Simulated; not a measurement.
Method: DFT PBE, scalar-relativistic, plane waves, PAW. All cells share a 420 eV cutoff and Γ-centred k meshes spaced at most about 0.3 Å⁻¹ (about 0.25 or finer for metals, 2π included). No spin polarisation.

All energies are static (0 K, no zero-point motion).

Question: Which of these relaxed structures of SiSn2B2N2 is the lowest in energy?
1.

```xyz
7
Lattice="6.0595 -1.7162 0.0000 6.0595 1.7162 0.0000 -1.8351 0.0000 6.4607" Properties=species:S:1:pos:R:3 pbc="T T T"
Si    0.0000    0.0000    0.0000
Sn    5.4399    0.0000    4.6200
Sn    4.8439    0.0000    1.8407
B     7.6371    0.0000    5.0533
B     2.6467    0.0000    1.4074
N     1.4625    0.0000    0.9249
N     8.8213    0.0000    5.5358
```

2.

```xyz
7
Lattice="6.2830 0.0000 0.0000 0.0000 2.7981 0.0000 -1.4836 0.0000 6.9383" Properties=species:S:1:pos:R:3 pbc="T T T"
Si    2.2415    0.0000    2.4018
Sn    4.8824    0.0000    2.7374
Sn    4.1579    1.3991    6.0556
B     2.2601    1.3991    4.7326
B     0.0895    1.3991    1.3176
N     1.4795    1.3991    1.7032
N     1.9344    0.0000    4.1795
```

3.

```xyz
7
Lattice="2.9943 0.0000 0.0000 -1.4971 2.5931 0.0000 0.0000 0.0000 11.4295" Properties=species:S:1:pos:R:3 pbc="T T T"
Si    0.0000    0.0000    5.7148
Sn    0.0000    1.7287    2.6383
Sn    1.4971    0.8644    8.7912
B     0.0000    1.7287    0.0748
B     1.4971    0.8644   11.3548
N     0.0000    1.7287    4.7830
N     1.4971    0.8644    6.6466
```

Answer: 2. The next of these, cell 3, lies 52 meV/atom higher. Forms: cell 2 Pm; cell 3 P-3m1; cell 1 C2/m. Counting B, Si or Sn atoms around N (for each partner element, those within 1.25 times its shortest distance or 1.15 times the sum of covalent radii, where it is the nearest in units of that sum or under 1.3; a plus sign parts groups by distance over the sum of covalent radii): cell 2 has N 3; cell 3 has N 4; cell 1 has N 1+1. Cell 3 holds B–B nets (shortest 1.74 Å) (bonds between like non-metal atoms; other contacts aren't counted). All come from invented guesses. Even the lowest of the cells shown lies +0.12 eV/atom against the elements.

Cells relaxed within their symmetry can be saddle points. Some types were kept out of the candidates beforehand, so the set may lack a known form.
